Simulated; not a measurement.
**Structure optimisation: scandium, dhcp**

All numbers below come from DFT, BLYP, plane waves (420 eV) with PAW, scalar-relativistic. The PAW files were generated under PBE, with cores re-solved for the functional.

k-point mesh 11×11×3, Fermi-Dirac smearing 0.1 eV, no spin polarisation. Cell and atoms relax.

Starting structure:

```yaml
crystal:
  lattice:
    - [3.282187217, 0.0, 0.0]
    - [-1.6410936085, 2.8424575099, 0.0]
    - [0.0, 0.0, 10.7196234508]
  atoms:
    - { symbol: Sc, position: [0.0, 0.0, 0.0] }
    - { symbol: Sc, position: [0.0, 0.0, 0.5] }
    - { symbol: Sc, position: [0.3333333333, 0.6666666667, 0.25] }
    - { symbol: Sc, position: [0.6666666667, 0.3333333333, 0.75] }
hamiltonian:
  xc: blyp
  pseudopotentials:
    kind: paw
    paw:
      Sc: "pseudopotentials/Sc.paw"
basis:
  ecutwfc: 420
  fft_grid_basis: typed
kpoints:
  mp_grid: { grid: [11, 11, 3], shift: [0, 0, 0] }
magnetization:
  spin_polarized: false
scf:
  occupations: { method: fermi_dirac, width: 0.1 }
relax:
  max_steps: 60
  f_tol: 0.01
  cell: {}
```

Question: The pressure at the start is 0.1 GPa. By how much does the volume change?

Answer: From 25.00 to 25.05 Å³ per atom, 0.2 %. The final cell has a = 3.311 Å, c = 10.555 Å (c/a = 3.188).

Question: How much energy does the relaxation gain?

Answer: 1.8 meV per atom.

The BLYP relaxation behind this (4 atoms in its input) needed 14 s of wall time on 2 threads of Arm Neoverse V1. The host was shared, and the program was a development build.
